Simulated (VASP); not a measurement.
## How strain moves the gap of TiO2 (Anatase)

Aim: follow the gap and pressure of TiO2 (Anatase) through compression, expansion and shear. All runs use PBE. Left out of this account: 1 further run (self-consistent run: a reference on another mesh). The start is a cell from a database of measured crystal structures.

Main program and level: VASP 6.6.1; PBE; plane waves and PAW (Ti_sv, O).

Most raw output is cut from this account.

### Step 1. Set-up

It takes space group I4_1/amd (No. 141, tetragonal). Conventional cell: a = 3.784 Å, b = 3.784 Å, c = 9.515 Å, α = 90.00°, β = 90.00°, γ = 90.00°. Nearest to Ti lie 6 O at 1.93 to 1.98 Å. O has 3 Ti at 1.93 to 1.98 Å nearest. Farther neighbours and most contacts between anions are not listed.

### Step 2. Bands, cell as listed

Levels along the symmetry lines show where the bands peak and cross; KPOINTS_OPT computes them in the converged potential. PBE, the usual starting point, adds the gradient of the density.

Input file INCAR:

```
SYSTEM = TiO2
PREC = Accurate
ENCUT = 520
EDIFF = 1E-06
NELM = 100
ISMEAR = -1
SIGMA = 0.05
LREAL = .FALSE.
ALGO = Normal
GGA = PE
NBANDS = 40
LASPH = .TRUE.
LORBIT = 11
LWAVE = .FALSE.
LCHARG = .FALSE.
KPAR = 4
```

Input file POSCAR:

```
TiO2
1.0
   -3.7842000000      0.0000000000      0.0000000000
    0.0000000000      3.7842000000      0.0000000000
    1.8921000000     -1.8921000000     -4.7573000000
Ti O
2 4
Direct
    0.0000000000      0.0000000000      0.0000000000
    0.7500000000      0.2500000000      0.5000000000
    0.7919000000      0.7919000000      0.5838000000
    0.5419000000      0.0419000000      0.0838000000
    0.9581000000      0.4581000000      0.9162000000
    0.2081000000      0.2081000000      0.4162000000
```

Input file KPOINTS:

```
Automatic mesh
0
Gamma
7 7 7
0 0 0
```

Input file KPOINTS_OPT:

```
Line mode
16
Line-mode
Reciprocal
  0.00000000   0.00000000   0.00000000 GAMMA
  0.50000000   0.50000000  -0.50000000 X

  0.50000000   0.50000000  -0.50000000 X
  0.57909283   0.42090717  -0.50000000 Y

  0.57909283   0.42090717  -0.50000000 Y
  0.57909283   0.00000000  -0.28954641 S

  0.57909283   0.00000000  -0.28954641 S
  0.00000000   0.00000000   0.00000000 GAMMA

  0.00000000   0.00000000   0.00000000 GAMMA
  0.00000000   0.00000000   0.50000000 Z

  0.00000000   0.00000000   0.50000000 Z
  0.42090717   0.00000000   0.28954641 S1

  0.42090717   0.00000000   0.28954641 S1
  0.50000000   0.00000000   0.00000000 N

  0.50000000   0.00000000   0.00000000 N
  0.50000000   0.50000000  -0.25000000 P

  0.50000000   0.50000000  -0.25000000 P
  0.42090717   0.42090717   0.07909283 Y1

  0.42090717   0.42090717   0.07909283 Y1
  0.00000000   0.00000000   0.50000000 Z

  0.50000000   0.50000000  -0.50000000 X
  0.50000000   0.50000000  -0.25000000 P
```

Potentials, in the order of the species: Ti_sv and O (PBE family, release 64).

Started as:

```sh
$ mpirun -np 4 vasp_std
```

Wall time 2.6 min (4 MPI ranks of AMD EPYC 7R43, shared host); peak memory 0.97 GiB; 10 min of CPU time.

The cell is typed on its shortest vectors, so the axes of tensors and the coordinates of k-points follow the printed cell and not the standard setting. At this level the cell is under a pressure of 5.9 GPa, so at these settings it is away from equilibrium.

Numbers from this step:

* SCF cycles: 17
* electrons: 48
* bands: 40
* irreducible k-points: 40
* symmetry operations: 16
* free energy (TOTEN): -53.8258 eV
* Fermi energy: 4.446 eV
* pressure: 5.891 GPa
* metallic: no
* least gap on mesh and path: 2.095 eV
* least direct gap on mesh and path: 2.440 eV
* valence top at k: 0.4333, 0.4333, -0.4333
* conduction bottom at k: 0, 0, 0
* least direct gap at k: 0, 0, 0.2667

The electronic bands at the labelled points (eV, zero at the valence-band top; v1 is the highest filled band, c1 the lowest empty one):

| point | v4 | v3 | v2 | v1 | c1 | c2 | c3 | c4 |
| --- | --- | --- | --- | --- | --- | --- | --- | --- |
| Γ | -0.77 | -0.77 | -0.48 | -0.48 | 2.10 | 2.84 | 3.97 | 3.97 |
| 0.47 of the way | -1.81 | -1.03 | -0.59 | -0.26 | 2.95 | 3.10 | 3.47 | 3.66 |
| X | -2.07 | -2.07 | -0.05 | -0.05 | 3.33 | 3.33 | 3.80 | 3.80 |
| 0.53 of the way | -2.02 | -2.02 | -0.06 | -0.06 | 3.32 | 3.32 | 3.79 | 3.79 |
| Y | -1.91 | -1.91 | -0.09 | -0.09 | 3.30 | 3.30 | 3.75 | 3.75 |
| 0.47 of the way | -1.94 | -1.10 | -0.47 | -0.37 | 3.14 | 3.16 | 3.60 | 3.72 |
| S | -1.20 | -0.94 | -0.91 | -0.83 | 3.20 | 3.46 | 3.56 | 3.60 |
| 0.47 of the way | -1.53 | -0.95 | -0.83 | -0.61 | 3.13 | 3.33 | 3.37 | 3.62 |
| Γ | -0.77 | -0.77 | -0.48 | -0.48 | 2.10 | 2.84 | 3.97 | 3.97 |
| 0.53 of the way | -1.10 | -1.10 | -0.23 | -0.23 | 2.21 | 2.71 | 3.80 | 3.80 |
| Z | -1.27 | -1.27 | -0.13 | -0.13 | 2.45 | 2.45 | 3.76 | 3.76 |
| 0.53 of the way | -1.31 | -0.69 | -0.65 | -0.60 | 2.74 | 3.25 | 3.36 | 3.52 |
| S1 | -1.20 | -0.94 | -0.91 | -0.83 | 3.20 | 3.46 | 3.56 | 3.60 |
| 0.47 of the way | -1.47 | -0.98 | -0.84 | -0.76 | 3.23 | 3.49 | 3.56 | 3.64 |
| N | -1.97 | -0.96 | -0.85 | -0.65 | 3.22 | 3.54 | 3.55 | 3.65 |
| 0.47 of the way | -1.89 | -1.00 | -0.60 | -0.39 | 3.12 | 3.24 | 3.66 | 3.70 |
| P | -1.60 | -1.60 | -0.25 | -0.25 | 3.56 | 3.56 | 3.59 | 3.59 |
| 0.47 of the way | -1.87 | -1.67 | -0.19 | -0.13 | 3.38 | 3.42 | 3.69 | 3.75 |
| Y1 | -1.91 | -1.91 | -0.09 | -0.09 | 3.30 | 3.30 | 3.75 | 3.75 |
| 0.47 of the way | -1.15 | -1.15 | -0.49 | -0.49 | 3.05 | 3.05 | 3.52 | 3.52 |
| Z | -1.27 | -1.27 | -0.13 | -0.13 | 2.45 | 2.45 | 3.76 | 3.76 |
| jump to X | -2.07 | -2.07 | -0.05 | -0.05 | 3.33 | 3.33 | 3.80 | 3.80 |
| 0.47 of the way | -1.83 | -1.83 | -0.13 | -0.13 | 3.39 | 3.39 | 3.75 | 3.75 |
| P | -1.60 | -1.60 | -0.25 | -0.25 | 3.56 | 3.56 | 3.59 | 3.59 |

Of the projections kept (Ti, O), the largest for each band there; the rest of the weight can lie on other orbitals:

| point | v4 | v3 | v2 | v1 | c1 | c2 | c3 | c4 |
| --- | --- | --- | --- | --- | --- | --- | --- | --- |
| Γ | O 0.80 | O 0.80 | O 1.00 | O 1.00 | Ti 1.00 | Ti 1.00 | Ti 0.84 | Ti 0.84 |
| X | O 0.75 | O 0.75 | O 0.96 | O 0.96 | Ti 0.95 | Ti 0.95 | Ti 0.82 | Ti 0.82 |
| Y | O 0.76 | O 0.76 | O 0.96 | O 0.96 | Ti 0.95 | Ti 0.95 | Ti 0.83 | Ti 0.83 |
| S | O 0.91 | O 0.90 | O 0.95 | O 0.84 | Ti 0.90 | Ti 0.97 | Ti 0.85 | Ti 0.94 |
| Γ | O 0.80 | O 0.80 | O 1.00 | O 1.00 | Ti 1.00 | Ti 1.00 | Ti 0.84 | Ti 0.84 |
| Z | O 0.85 | O 0.85 | O 0.96 | O 0.96 | Ti 1.00 | Ti 1.00 | Ti 0.96 | Ti 0.96 |

Force by atom:

| atom | x (eV/Å) | y (eV/Å) | z (eV/Å) | size |
| --- | --- | --- | --- | --- |
| Ti1 | 0.000 | 0.000 | 0.000 | 0.000 |
| Ti2 | 0.000 | 0.000 | 0.000 | 0.000 |
| O3 | 0.000 | 0.000 | 0.125 | 0.125 |
| O4 | 0.000 | 0.000 | 0.125 | 0.125 |
| O5 | 0.000 | 0.000 | -0.125 | 0.125 |
| O6 | 0.000 | 0.000 | -0.125 | 0.125 |

The gap is 2.10 eV, indirect.

### Step 3. Bands, volume times 1.04

The cell is expanded evenly, with fractional positions held.

INCAR is that of step 2.

Edit POSCAR of step 2 so:

```diff
@@ -2,5 +2,5 @@
 1.0
-   -3.7842000000      0.0000000000      0.0000000000
-    0.0000000000      3.7842000000      0.0000000000
-    1.8921000000     -1.8921000000     -4.7573000000
+   -3.8339978159      0.0000000000      0.0000000000
+    0.0000000000      3.8339978159      0.0000000000
+    1.9169989080     -1.9169989080     -4.8199032318
 Ti O
```

KPOINTS is that of step 2.

Input file KPOINTS_OPT:

```
Line mode
16
Line-mode
Reciprocal
  0.00000000   0.00000000   0.00000000 GAMMA
 -0.50000000   0.50000000   0.00000000 X

 -0.50000000   0.50000000   0.00000000 X
 -0.42090717   0.57909283  -0.07909283 Y

 -0.42090717   0.57909283  -0.07909283 Y
  0.00000000   0.57909283  -0.28954641 S

  0.00000000   0.57909283  -0.28954641 S
  0.00000000   0.00000000   0.00000000 GAMMA

  0.00000000   0.00000000   0.00000000 GAMMA
  0.00000000   0.00000000   0.50000000 Z

  0.00000000   0.00000000   0.50000000 Z
  0.00000000   0.42090717   0.28954641 S1

  0.00000000   0.42090717   0.28954641 S1
  0.00000000   0.50000000   0.00000000 N

  0.00000000   0.50000000   0.00000000 N
 -0.50000000   0.50000000   0.25000000 P

 -0.50000000   0.50000000   0.25000000 P
 -0.42090717   0.42090717   0.50000000 Y1

 -0.42090717   0.42090717   0.50000000 Y1
  0.00000000   0.00000000   0.50000000 Z

 -0.50000000   0.50000000   0.00000000 X
 -0.50000000   0.50000000   0.25000000 P
```

Started as:

```sh
$ mpirun -np 4 vasp_std
```

It took 2.5 min on 4 MPI ranks; peak memory 1 GiB; 10 min of CPU time.

Numbers from this step:

```
SCF cycles                        : 18
free energy (TOTEN)               : -53.8565 eV
Fermi energy                      : 4.121 eV
pressure                          : -2.533 GPa
least gap on mesh and path        : 2.007 eV
least direct gap on mesh and path : 2.347 eV
valence top at k                  : -0.4333, 0.4333, 0
```

The electronic bands at the labelled points (eV, zero at the valence-band top; v1 is the highest filled band, c1 the lowest empty one):

| point | v4 | v3 | v2 | v1 | c1 | c2 | c3 | c4 |
| --- | --- | --- | --- | --- | --- | --- | --- | --- |
| Γ | -0.80 | -0.78 | -0.45 | -0.45 | 2.01 | 2.69 | 3.76 | 3.76 |
| 0.47 of the way | -1.78 | -0.99 | -0.60 | -0.25 | 2.80 | 2.93 | 3.29 | 3.47 |
| X | -2.00 | -2.00 | -0.05 | -0.05 | 3.15 | 3.15 | 3.60 | 3.60 |
| 0.47 of the way | -1.96 | -1.96 | -0.06 | -0.06 | 3.14 | 3.14 | 3.58 | 3.58 |
| Y | -1.85 | -1.85 | -0.09 | -0.09 | 3.12 | 3.12 | 3.54 | 3.54 |
| 0.47 of the way | -1.90 | -1.08 | -0.46 | -0.35 | 2.98 | 3.00 | 3.40 | 3.52 |
| S | -1.17 | -0.92 | -0.87 | -0.86 | 3.04 | 3.28 | 3.37 | 3.40 |
| 0.53 of the way | -1.34 | -0.87 | -0.86 | -0.53 | 2.92 | 3.06 | 3.12 | 3.42 |
| Γ | -0.80 | -0.78 | -0.45 | -0.45 | 2.01 | 2.69 | 3.76 | 3.76 |
| 0.47 of the way | -1.05 | -1.05 | -0.26 | -0.26 | 2.09 | 2.60 | 3.61 | 3.61 |
| Z | -1.27 | -1.27 | -0.14 | -0.14 | 2.34 | 2.34 | 3.55 | 3.55 |
| 0.53 of the way | -1.29 | -0.68 | -0.62 | -0.61 | 2.61 | 3.09 | 3.18 | 3.32 |
| S1 | -1.17 | -0.92 | -0.87 | -0.86 | 3.04 | 3.28 | 3.37 | 3.40 |
| 0.53 of the way | -1.50 | -0.91 | -0.89 | -0.73 | 3.07 | 3.31 | 3.37 | 3.44 |
| N | -1.88 | -0.90 | -0.89 | -0.64 | 3.06 | 3.35 | 3.36 | 3.45 |
| 0.47 of the way | -1.85 | -0.97 | -0.59 | -0.36 | 2.95 | 3.07 | 3.46 | 3.50 |
| P | -1.56 | -1.56 | -0.23 | -0.23 | 3.36 | 3.36 | 3.40 | 3.40 |
| 0.47 of the way | -1.82 | -1.62 | -0.18 | -0.12 | 3.20 | 3.24 | 3.49 | 3.54 |
| Y1 | -1.85 | -1.85 | -0.09 | -0.09 | 3.12 | 3.12 | 3.54 | 3.54 |
| 0.47 of the way | -1.12 | -1.12 | -0.48 | -0.48 | 2.89 | 2.89 | 3.33 | 3.33 |
| Z | -1.27 | -1.27 | -0.14 | -0.14 | 2.34 | 2.34 | 3.55 | 3.55 |
| jump to X | -2.00 | -2.00 | -0.05 | -0.05 | 3.15 | 3.15 | 3.60 | 3.60 |
| 0.53 of the way | -1.74 | -1.74 | -0.14 | -0.14 | 3.23 | 3.23 | 3.53 | 3.53 |
| P | -1.56 | -1.56 | -0.23 | -0.23 | 3.36 | 3.36 | 3.40 | 3.40 |

Of the projections kept (Ti, O), the largest for each band there; the rest of the weight can lie on other orbitals:

| point | v4 | v3 | v2 | v1 | c1 | c2 | c3 | c4 |
| --- | --- | --- | --- | --- | --- | --- | --- | --- |
| Γ | O 0.80 | O 0.86 | O 1.00 | O 1.00 | Ti 1.00 | Ti 1.00 | Ti 0.85 | Ti 0.85 |
| X | O 0.75 | O 0.75 | O 0.96 | O 0.96 | Ti 0.96 | Ti 0.96 | Ti 0.82 | Ti 0.82 |
| Y | O 0.76 | O 0.76 | O 0.96 | O 0.96 | Ti 0.95 | Ti 0.95 | Ti 0.83 | Ti 0.83 |
| S | O 0.91 | O 0.90 | O 0.85 | O 0.96 | Ti 0.90 | Ti 0.97 | Ti 0.86 | Ti 0.94 |
| Γ | O 0.80 | O 0.86 | O 1.00 | O 1.00 | Ti 1.00 | Ti 1.00 | Ti 0.85 | Ti 0.85 |
| Z | O 0.85 | O 0.85 | O 0.97 | O 0.97 | Ti 1.00 | Ti 1.00 | Ti 0.96 | Ti 0.96 |

Force by atom:

| atom | x (eV/Å) | y (eV/Å) | z (eV/Å) | size |
| --- | --- | --- | --- | --- |
| Ti1 | 0.000 | 0.000 | 0.000 | 0.000 |
| Ti2 | 0.000 | 0.000 | 0.000 | 0.000 |
| O3 | 0.000 | 0.000 | -0.101 | 0.101 |
| O4 | 0.000 | 0.000 | -0.101 | 0.101 |
| O5 | 0.000 | 0.000 | 0.101 | 0.101 |
| O6 | 0.000 | 0.000 | 0.101 | 0.101 |

The gap is 2.01 eV, indirect. That is -0.09 eV from the cell as listed. The pressure is -2.53 GPa.

### Step 4. Bands, volume times 1.08

INCAR is that of step 3.

Edit POSCAR of step 3 so:

```diff
@@ -2,5 +2,5 @@
 1.0
-   -3.8339978159      0.0000000000      0.0000000000
-    0.0000000000      3.8339978159      0.0000000000
-    1.9169989080     -1.9169989080     -4.8199032318
+   -3.8825345864      0.0000000000      0.0000000000
+    0.0000000000      3.8825345864      0.0000000000
+    1.9412672932     -1.9412672932     -4.8809211427
 Ti O
```

KPOINTS is that of step 3.

Input file KPOINTS_OPT:

```
Line mode
16
Line-mode
Reciprocal
  0.00000000   0.00000000   0.00000000 GAMMA
  0.50000000   0.50000000  -0.50000000 X

  0.50000000   0.50000000  -0.50000000 X
  0.57909283   0.42090717  -0.50000000 Y

  0.57909283   0.42090717  -0.50000000 Y
  0.57909283   0.00000000  -0.28954641 S

  0.57909283   0.00000000  -0.28954641 S
  0.00000000   0.00000000   0.00000000 GAMMA

  0.00000000   0.00000000   0.00000000 GAMMA
  0.00000000   0.00000000   0.50000000 Z

  0.00000000   0.00000000   0.50000000 Z
  0.42090717   0.00000000   0.28954641 S1

  0.42090717   0.00000000   0.28954641 S1
  0.50000000   0.00000000   0.00000000 N

  0.50000000   0.00000000   0.00000000 N
  0.50000000   0.50000000  -0.25000000 P

  0.50000000   0.50000000  -0.25000000 P
  0.42090717   0.42090717   0.07909283 Y1

  0.42090717   0.42090717   0.07909283 Y1
  0.00000000   0.00000000   0.50000000 Z

  0.50000000   0.50000000  -0.50000000 X
  0.50000000   0.50000000  -0.25000000 P
```

Started as:

```sh
$ mpirun -np 4 vasp_std
```

Wall time 2.5 min (4 MPI ranks); peak memory 1.1 GiB; 9.9 min of CPU time.

Numbers from this step:

```yaml
scf_cycles: 22
free_energy_toten: -53.7591 eV
fermi_energy: 3.750 eV
pressure: -9.229 GPa
least_gap_on_mesh_and_path: 1.922 eV
least_direct_gap_on_mesh_and_path: 2.254 eV
valence_top_at_k: 0.4333, 0.4333, -0.4333
```

The electronic bands at the labelled points (eV, zero at the valence-band top; v1 is the highest filled band, c1 the lowest empty one):

| point | v4 | v3 | v2 | v1 | c1 | c2 | c3 | c4 |
| --- | --- | --- | --- | --- | --- | --- | --- | --- |
| Γ | -0.82 | -0.77 | -0.42 | -0.42 | 1.92 | 2.55 | 3.55 | 3.55 |
| 0.53 of the way | -1.81 | -0.83 | -0.65 | -0.20 | 2.68 | 2.80 | 3.11 | 3.34 |
| X | -1.94 | -1.94 | -0.05 | -0.05 | 2.98 | 2.98 | 3.40 | 3.40 |
| 0.47 of the way | -1.90 | -1.90 | -0.06 | -0.06 | 2.97 | 2.97 | 3.39 | 3.39 |
| Y | -1.79 | -1.79 | -0.08 | -0.08 | 2.95 | 2.95 | 3.35 | 3.35 |
| 0.47 of the way | -1.84 | -1.06 | -0.44 | -0.33 | 2.82 | 2.84 | 3.21 | 3.33 |
| S | -1.15 | -0.91 | -0.90 | -0.81 | 2.88 | 3.10 | 3.19 | 3.21 |
| 0.53 of the way | -1.27 | -0.89 | -0.84 | -0.52 | 2.77 | 2.91 | 2.95 | 3.24 |
| Γ | -0.82 | -0.77 | -0.42 | -0.42 | 1.92 | 2.55 | 3.55 | 3.55 |
| 0.47 of the way | -1.05 | -1.04 | -0.26 | -0.26 | 2.00 | 2.47 | 3.42 | 3.42 |
| Z | -1.26 | -1.26 | -0.15 | -0.15 | 2.23 | 2.23 | 3.36 | 3.36 |
| 0.47 of the way | -1.27 | -0.73 | -0.56 | -0.52 | 2.43 | 2.81 | 3.06 | 3.15 |
| S1 | -1.15 | -0.91 | -0.90 | -0.81 | 2.88 | 3.10 | 3.19 | 3.21 |
| 0.47 of the way | -1.40 | -0.93 | -0.86 | -0.74 | 2.91 | 3.13 | 3.19 | 3.25 |
| N | -1.79 | -0.93 | -0.84 | -0.64 | 2.90 | 3.17 | 3.18 | 3.26 |
| 0.53 of the way | -1.82 | -0.92 | -0.55 | -0.28 | 2.81 | 2.95 | 3.26 | 3.30 |
| P | -1.52 | -1.52 | -0.22 | -0.22 | 3.18 | 3.18 | 3.22 | 3.22 |
| 0.53 of the way | -1.81 | -1.60 | -0.16 | -0.10 | 3.01 | 3.04 | 3.32 | 3.36 |
| Y1 | -1.79 | -1.79 | -0.08 | -0.08 | 2.95 | 2.95 | 3.35 | 3.35 |
| 0.47 of the way | -1.09 | -1.09 | -0.46 | -0.46 | 2.74 | 2.74 | 3.15 | 3.15 |
| Z | -1.26 | -1.26 | -0.15 | -0.15 | 2.23 | 2.23 | 3.36 | 3.36 |
| jump to X | -1.94 | -1.94 | -0.05 | -0.05 | 2.98 | 2.98 | 3.40 | 3.40 |
| 0.47 of the way | -1.73 | -1.73 | -0.12 | -0.12 | 3.04 | 3.04 | 3.35 | 3.35 |
| P | -1.52 | -1.52 | -0.22 | -0.22 | 3.18 | 3.18 | 3.22 | 3.22 |

Of the projections kept (Ti, O), the largest for each band there; the rest of the weight can lie on other orbitals:

| point | v4 | v3 | v2 | v1 | c1 | c2 | c3 | c4 |
| --- | --- | --- | --- | --- | --- | --- | --- | --- |
| Γ | O 0.81 | O 0.86 | O 1.00 | O 1.00 | Ti 1.00 | Ti 1.00 | Ti 0.85 | Ti 0.85 |
| X | O 0.76 | O 0.76 | O 0.96 | O 0.96 | Ti 0.96 | Ti 0.96 | Ti 0.82 | Ti 0.82 |
| Y | O 0.77 | O 0.77 | O 0.96 | O 0.96 | Ti 0.96 | Ti 0.96 | Ti 0.83 | Ti 0.83 |
| S | O 0.90 | O 0.85 | O 0.90 | O 0.96 | Ti 0.91 | Ti 0.97 | Ti 0.86 | Ti 0.94 |
| Γ | O 0.81 | O 0.86 | O 1.00 | O 1.00 | Ti 1.00 | Ti 1.00 | Ti 0.85 | Ti 0.85 |
| Z | O 0.86 | O 0.86 | O 0.98 | O 0.98 | Ti 1.00 | Ti 1.00 | Ti 0.96 | Ti 0.96 |

Force by atom:

| atom | x (eV/Å) | y (eV/Å) | z (eV/Å) | size |
| --- | --- | --- | --- | --- |
| Ti1 | 0.000 | 0.000 | 0.000 | 0.000 |
| Ti2 | 0.000 | 0.000 | 0.000 | 0.000 |
| O3 | 0.000 | 0.000 | -0.297 | 0.297 |
| O4 | 0.000 | 0.000 | -0.297 | 0.297 |
| O5 | 0.000 | 0.000 | 0.297 | 0.297 |
| O6 | 0.000 | 0.000 | 0.297 | 0.297 |

The gap is 1.92 eV, indirect. That is -0.17 eV from the cell as listed. The pressure is -9.23 GPa.

(Part 1 of 3 ends here.)

[Lines on the potential files, build, host, timing and source positions are cut from VASP's logs without a mark.]

[Logs are printed without paths, hosts, clocks, repeated set-up lines and the standing remarks that a program may print on its own settings, such as how far it seeks lower states.]

[Hosts, paths, dates, database ids (printed as entryN), source tags and the programs' standing remarks are cut or masked in the printed files.]

[A measured line is paired with the nearest computed mode of its activity, which favours agreement.]

[In band tables of VASP the shares of atoms and orbitals are scaled to a sum of 1 inside the atoms' spheres.]
